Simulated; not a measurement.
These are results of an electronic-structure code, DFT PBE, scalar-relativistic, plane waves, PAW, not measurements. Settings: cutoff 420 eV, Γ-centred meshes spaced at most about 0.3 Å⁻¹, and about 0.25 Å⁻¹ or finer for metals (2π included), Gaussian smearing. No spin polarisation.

All energies are static (0 K, no zero-point motion).

Compare these two cells of TaGeW6, each relaxed at this level.

A.

Space group Pm-3 (No. 200). a = 5.076 Å, b = 5.076 Å, c = 5.076 Å, α = 90.00°, β = 90.00°, γ = 90.00°
| atom | site | symmetry | x | y | z |
| --- | --- | --- | --- | --- | --- |
| Ta | 1b | m-3. | 0.5000 | 0.5000 | 0.5000 |
| Ge | 1a | m-3. | 0.0000 | 0.0000 | 0.0000 |
| W | 6f | mm2.. | 0.0000 | 0.5000 | 0.7509 |

B.

Space group P4/mmm (No. 123). a = 6.346 Å, b = 6.346 Å, c = 3.223 Å, α = 90.00°, β = 90.00°, γ = 90.00°
| atom | site | symmetry | x | y | z |
| --- | --- | --- | --- | --- | --- |
| Ta | 1a | 4/mmm | 0.0000 | 0.0000 | 0.0000 |
| Ge | 1c | 4/mmm | 0.5000 | 0.5000 | 0.0000 |
| W | 4k | m.2m | 0.7483 | 0.2517 | 0.5000 |
| W | 2f | mmm. | 0.0000 | 0.5000 | 0.0000 |

Problem. Which is lower in energy, and by how much?

Solution. They are level within the accuracy (2 meV/atom apart, with B the lower in these runs). A has space group Pm-3 (No. 200), 16.3 Å³/atom and no gap on its mesh; B has space group P4/mmm (No. 123), 16.2 Å³/atom and no gap. Counting Ta or W atoms around Ge (for each partner element, those within 1.25 times its shortest distance or 1.15 times the sum of covalent radii, where it is the nearest in units of that sum or under 1.3; a plus sign parts groups by distance over the sum of covalent radii), A has Ge 12 and B has Ge 8+4. Even the lower one lies +0.16 eV/atom against the reference forms of the elements (uncorrected), so neither is stable at this level. In A, Ta is surrounded by 12 W at 2.84 Å; Ge has 12 W at 2.84 Å; W has 2 W at 2.53–2.55 Å, 2 Ge at 2.84 Å, 2 Ta at 2.84 Å and 8 W at 3.11 Å. In B, around Ta lie 8 W at 2.78 Å, 4 W at 3.17 Å and 2 Ta at 3.22 Å; around Ge lie 8 W at 2.75 Å, 4 W at 3.17 Å and 2 Ge at 3.22 Å; W on a site of symmetry m2m has 2 Ge at 2.75 Å, 4 W at 2.76 Å, 2 Ta at 2.78 Å and 6 W at 3.15–3.22 Å; 1 more site not described. Both come from invented guesses. The lowest form computed isn't among them: it has space group P4mm (No. 99), 16.2 Å³/atom and lies 69 meV/atom below the best shown.

For metals, differences of a few meV/atom aren't resolved. These runs have no spin–orbit coupling, which can matter for Ta and W. Cells relaxed within their symmetry can be saddle points. Some types were kept out of the candidates beforehand, so the set may lack a known form.
